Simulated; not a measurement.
**PbS: modes against the lattice constant**

Computed with DFT PBE, scalar-relativistic, plane waves, PAW. Plane waves to 420 eV; Γ-centred k mesh 10×10×10; fixed occupations. No spin polarisation. Phonons by linear response, acoustic sum rule imposed.

The cell is fixed (symmetry leaves no force on the atoms) and stands under 1.7 GPa:
```xyz
2
Lattice="0.0000 2.9737 2.9737 2.9737 0.0000 2.9737 2.9737 2.9737 0.0000" Properties=species:S:1:pos:R:3 pbc="T T T"
Pb    0.0000    0.0000    0.0000
S     2.9737    2.9737    2.9737
```

The cell is the ideal cubic rocksalt prototype. Spin–orbit coupling is left out, which matters for heavy elements. The run warned that the force constants aren't converged on this k mesh, so the frequencies and all that is formed from them are rough.

Task: How do the optical zone-centre modes (counted from the lowest optical one, degenerate ones once; i marks imaginary ones; without the LO field) change over a = 5.947 and 6.032 Å?

Result:
```
               a (Å)  5.947  6.032
      pressure (GPa)    1.7   -0.6
gap on the mesh (eV)   0.39   0.53
       mode 1 (cm⁻¹)     67     25
```

Cost: 2 runs of about 2.7 core-minutes in all, on Arm Neoverse V2 (shared hosts).